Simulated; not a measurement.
Method: DFT PBE, scalar-relativistic, plane waves, PAW. All cells share a 420 eV cutoff and Γ-centred k meshes spaced at most about 0.3 Å⁻¹ (about 0.25 or finer for metals, 2π included). No spin polarisation.

All energies are static (0 K, no zero-point motion).

Compare these two cells of Si4C, each relaxed at this level.

1.

```
CELL_PARAMETERS angstrom
-3.97096 3.97096 2.52528
3.97096 -3.97096 2.52528
3.97096 3.97096 -2.52528
ATOMIC_POSITIONS crystal
Si 0.45168 0.85669 0.22836
Si 0.14331 0.37167 0.59499
Si 0.12166 0.02667 0.72836
Si 0.62833 0.22333 0.77164
Si 0.60669 0.87833 0.90501
Si 0.77667 0.54832 0.40501
Si 0.29832 0.39331 0.27164
Si 0.97333 0.70168 0.09499
C 0.75000 0.25000 0.50000
C 0.00000 0.00000 0.00000
```

2.

```
CELL_PARAMETERS angstrom
1.76963 1.02170 14.85994
-1.76963 1.02170 14.85994
0.00000 -2.04339 14.85994
ATOMIC_POSITIONS crystal
Si 0.21074 0.21074 0.21074
Si 0.15795 0.15795 0.15795
Si 0.98792 0.98792 0.98792
Si 0.59912 0.59912 0.59912
Si 0.39566 0.39566 0.39566
Si 0.34330 0.34330 0.34330
Si 0.80314 0.80314 0.80314
Si 0.75058 0.75058 0.75058
C 0.94497 0.94497 0.94497
C 0.55662 0.55662 0.55662
```

Problem. Which would you expect to be lower, and how large is the difference?

Solution. Cell 1 is lower, by 186 meV/atom. Cell 1 has Si and C ordered on diamond sites, space group I4_1/a (No. 88), 15.9 Å³/atom and a gap of 0.83 eV on its mesh; cell 2 has Si and C ordered on diamond sites, space group R3m (No. 160), 16.1 Å³/atom and no gap. Counting Si atoms around C (those within 1.25 times the shortest such distance or 1.15 times the sum of covalent radii; a plus sign parts nearer from farther groups), cell 1 has C 4 and cell 2 has C 1+3. Cell 1 holds Si–Si bonds in all directions (shortest 2.34 Å); cell 2 holds Si–Si nets (shortest 2.26 Å). Even the lower one lies +0.10 eV/atom against the reference forms of the elements (uncorrected), so neither is stable at this level. Both come from invented guesses.

Kohn–Sham gaps at this level usually fall short of measured ones. Cells relaxed within their symmetry can be saddle points.
